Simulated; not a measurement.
Method: DFT PBE, scalar-relativistic, plane waves, PAW. All cells share a 420 eV cutoff and Γ-centred k meshes spaced at most about 0.3 Å⁻¹ (about 0.25 or finer for metals, 2π included). No spin polarisation.

Temperature and zero-point effects are left out.

Task: Which of these relaxed structures of Ga2AsP is the lowest in energy?
A.

```cif
data_structure
_symmetry_space_group_name_H-M 'P6/mmm'
_symmetry_Int_Tables_number 191
_cell_length_a 4.9517
_cell_length_b 4.9517
_cell_length_c 4.8188
_cell_angle_alpha 90.000
_cell_angle_beta 90.000
_cell_angle_gamma 120.000
_cell_volume 102.32
loop_
_atom_site_label
_atom_site_type_symbol
_atom_site_symmetry_multiplicity
_atom_site_Wyckoff_symbol
_atom_site_fract_x
_atom_site_fract_y
_atom_site_fract_z
_atom_site_occupancy
Ga1 Ga 2 c 0.33333 0.66667 0.00000 1
P1 P 1 b 0.00000 0.00000 0.50000 1
As1 As 1 a 0.00000 0.00000 0.00000 1
```

B.

```cif
data_structure
_symmetry_space_group_name_H-M 'P-6m2'
_symmetry_Int_Tables_number 187
_cell_length_a 2.8517
_cell_length_b 2.8517
_cell_length_c 10.2618
_cell_angle_alpha 90.000
_cell_angle_beta 90.000
_cell_angle_gamma 120.000
_cell_volume 72.27
loop_
_atom_site_label
_atom_site_type_symbol
_atom_site_symmetry_multiplicity
_atom_site_Wyckoff_symbol
_atom_site_fract_x
_atom_site_fract_y
_atom_site_fract_z
_atom_site_occupancy
Ga1 Ga 2 i 0.66667 0.33333 0.73223 1
P1 P 1 b 0.00000 0.00000 0.50000 1
As1 As 1 e 0.66667 0.33333 0.00000 1
```

Result: B. The other, A, lies 0.31 eV/atom higher. Forms: B P-6m2; A P6/mmm. Counting As or P atoms around Ga (for each partner element, those within 1.25 times its shortest distance or 1.15 times the sum of covalent radii, where it is the nearest in units of that sum or under 1.3; the shortest distance is added where it is long for a bond): B has Ga 4; A has Ga 3 from 2.9 Å. Both come from invented guesses. The lowest form computed isn't among them: it has P and As ordered on zinc blende sites, space group P-4m2 (No. 115), 22.2 Å³/atom and lies 0.65 eV/atom below the best shown. Even the lowest of the cells shown lies +0.26 eV/atom against the elements.

Cells relaxed within their symmetry can be saddle points. Some structure types and database cells were kept out of the candidates from the start, so a known form may be missing.
